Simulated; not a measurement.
# Ni, diamond: geometry optimisation

All numbers below come from an electronic-structure code, DFT, PBEsol, plane waves (420 eV) with PAW, scalar-relativistic. (PAW data from PBE, frozen cores regenerated.)

k-point mesh 11×11×11, Fermi-Dirac smearing 0.1 eV, no spin polarisation. Cell and atoms relax.

Starting structure:

```
CELL_PARAMETERS angstrom
0.00000 2.45346 2.45346
2.45346 0.00000 2.45346
2.45346 2.45346 0.00000
ATOMIC_POSITIONS crystal
Ni 0.12500 0.12500 0.12500
Ni 0.87500 0.87500 0.87500
```

The pressure at the start is 7.2 GPa. By how much does the volume change?

From 14.77 to 15.65 Å³ per atom, 6.0 %. The final cell has a = 5.003 Å.

How much energy does the relaxation gain?

18.9 meV per atom.

Path of the relaxation (the plane waves are chosen anew near the end, which can shift the energy a little):

```json
{"step": "0", "E − E(final) (meV/atom)": "18.90", "V (Å³/atom)": "14.769", "P (GPa)": "7.21", "max force (eV/Å)": "0.000"}
{"step": "1", "E − E(final) (meV/atom)": "4.16", "V (Å³/atom)": "15.236", "P (GPa)": "3.13", "max force (eV/Å)": "0.000"}
{"step": "2", "E − E(final) (meV/atom)": "0.34", "V (Å³/atom)": "15.614", "P (GPa)": "0.29", "max force (eV/Å)": "0.000"}
{"step": "3", "E − E(final) (meV/atom)": "0.32", "V (Å³/atom)": "15.653", "P (GPa)": "0.01", "max force (eV/Å)": "0.000"}
{"step": "4", "E − E(final) (meV/atom)": "0.00", "V (Å³/atom)": "15.653", "P (GPa)": "0.02", "max force (eV/Å)": "0.000"}
```

Spin polarisation is off here; a magnetic state may lie lower.

The PBEsol relaxation behind this (2 atoms in its input) took 5.2 s on 2 threads of Arm Neoverse V1. The host was shared, so the time is rough. The program was a development build.
